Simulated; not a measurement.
YVO₄: Quadrupolar parameters

The cell is a COD entry whose atoms were relaxed with PBE, the cell held.

```cif
data_YVO4
_symmetry_space_group_name_H-M 'I4_1/amd:1'
_symmetry_Int_Tables_number 141
_cell_length_a 7.1200
_cell_length_b 7.1200
_cell_length_c 6.2890
_cell_angle_alpha 90.000
_cell_angle_beta 90.000
_cell_angle_gamma 90.000
loop_
_atom_site_label
_atom_site_type_symbol
_atom_site_symmetry_multiplicity
_atom_site_Wyckoff_symbol
_atom_site_fract_x
_atom_site_fract_y
_atom_site_fract_z
Y Y 4 a 0.0000 0.5000 0.2500
V V 4 b 0.0000 0.0000 0.5000
O O 16 h 0.0000 0.1851 0.3259
```

One atom of each set is listed; the run and its k-mesh use a cell of 12 atoms with edges of 5.94, 5.94, 5.94 Å.

Method: Kohn–Sham DFT, r2SCAN, plane waves and PAW, scalar-relativistic, 500 eV cutoff, Γ-centred 5×5×5 k-points, Fermi–Dirac smearing 0.02 eV.

V_zz is the principal component of the electric field gradient with the largest magnitude, η = (V_xx − V_yy)/V_zz and C_Q = eQV_zz/h. ν_Q = 3|C_Q|/[2I(2I − 1)].

51V: I = 7/2, Q = -52.00 mb; 17O: I = 5/2, Q = -25.58 mb. Quadrupole moments are those of Pyykkö's year-2017 table.

Task: Which values are expected at the nuclei?

Result: 

```csv
site,atoms,first shell,C_Q (MHz),η,ν_Q (MHz)
V,2,4 O at 1.71 Å,4.97,0.00,0.355
O,8,1 V at 1.71 Å; also 2 Y at 2.29–2.44 Å,-1.25,0.72,0.187
```

An axis of threefold or higher order runs through V, so V_zz lies along it and η is zero. At O V_zz points along its bond to V (within 11°).

Y has no stable isotope with a ground-state quadrupole moment in the table, so these sites are left out.

The largest force is 0.3 eV/Å, so the atoms aren't at the calculated equilibrium and relaxing them would move these values.

Time and hardware: the run behind this (12 atoms in its input) took 36 s of wall time on one thread of Arm Neoverse V1. The command was `dft run input.yaml --threads 1 --pin off --max-ram 2560MiB --backend cpu --events-out ev --progress --plain --runs-dir out`. The host was shared with other jobs. The program was a development build.
